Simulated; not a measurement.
Method: DFT PBE, scalar-relativistic, plane waves, PAW. Settings: cutoff 420 eV, Γ-centred meshes spaced at most about 0.3 Å⁻¹, and about 0.25 Å⁻¹ or finer for metals (2π included), Gaussian smearing. No spin polarisation.

Each guess is relaxed in cell and atoms at zero pressure, on a coarse mesh first where it starts far from rest and then on a converged one. The steps can't lower the symmetry of the start, but it can rise. Energies are static (0 K, no zero-point motion).

Two unrelaxed guesses for Ge5P:

A.

Space group P-62m (No. 189). a = 5.759 Å, b = 5.759 Å, c = 5.407 Å, α = 90.00°, β = 90.00°, γ = 120.00°
```tsv
atom	site	symmetry	x	y	z
Ge	3f	m2m	0.6826	0.0000	0.0000
Ge	2d	-6..	0.3333	0.6667	0.5000
P	1b	-62m	0.0000	0.0000	0.5000
```

B.

Space group P6/mmm (No. 191). a = 5.644 Å, b = 5.644 Å, c = 4.543 Å, α = 90.00°, β = 90.00°, γ = 120.00°
```csv
atom,site,symmetry,x,y,z
Ge,2c,-6m2,0.3333,0.6667,0.0000
Ge,3g,mmm,0.5000,0.0000,0.5000
P,1a,6/mmm,0.0000,0.0000,0.0000
```

Question: Which guess leads to the lower structure, and by how much?

Answer: A ends lower, by 198 meV/atom. A: P-62m at 25.9 Å³/atom → P-62m at 18.6 Å³/atom; B: P6/mmm at 20.9 Å³/atom → P6/mmm at 20.5 Å³/atom. Counting Ge atoms around P (those within 1.25 times the shortest such distance or 1.15 times the sum of covalent radii, 1.27 where that leaves under three; a plus sign parts nearer from farther groups; the shortest distance is added where it exceeds 1.18 times the sum of covalent radii), the end of A has P 12 from 3.0 Å and the end of B has P 6+12 from 3.0 Å. The end of B holds Ge–Ge nets (shortest 2.61 Å); in the end of A the shortest Ge–Ge distance is 2.88 Å, near bonding range too. End of A. Conventional cell: a = 5.134 Å, c = 4.888 Å. Around Ge on a site of symmetry m2m lie 10 Ge at 2.88–3.01 Å and 2 P at 2.96 Å; Ge on a site of symmetry -6 has 3 P at 2.96 Å and 9 Ge at 2.96–3.00 Å; around P lie 12 Ge at 2.96 Å. End of B. Conventional cell: a = 5.226 Å, c = 5.212 Å. Ge on a site of symmetry -6m2 has 9 Ge at 3.01–3.02 Å and 3 P at 3.02 Å; Ge on a site of symmetry mmm has 4 Ge at 2.61 Å and 4 Ge at 3.01 Å; P is surrounded by 6 Ge at 3.02 Å and 12 Ge at 3.69 Å.

Ends held by symmetry can be saddle points. Neither end is the lowest form computed: that has space group P-6m2 (No. 187) and lies 113 meV/atom below the better end. Even the lowest of the cells shown lies +0.38 eV/atom against the elements. Some candidate types were left out of the draw beforehand, so a known form may be missing.
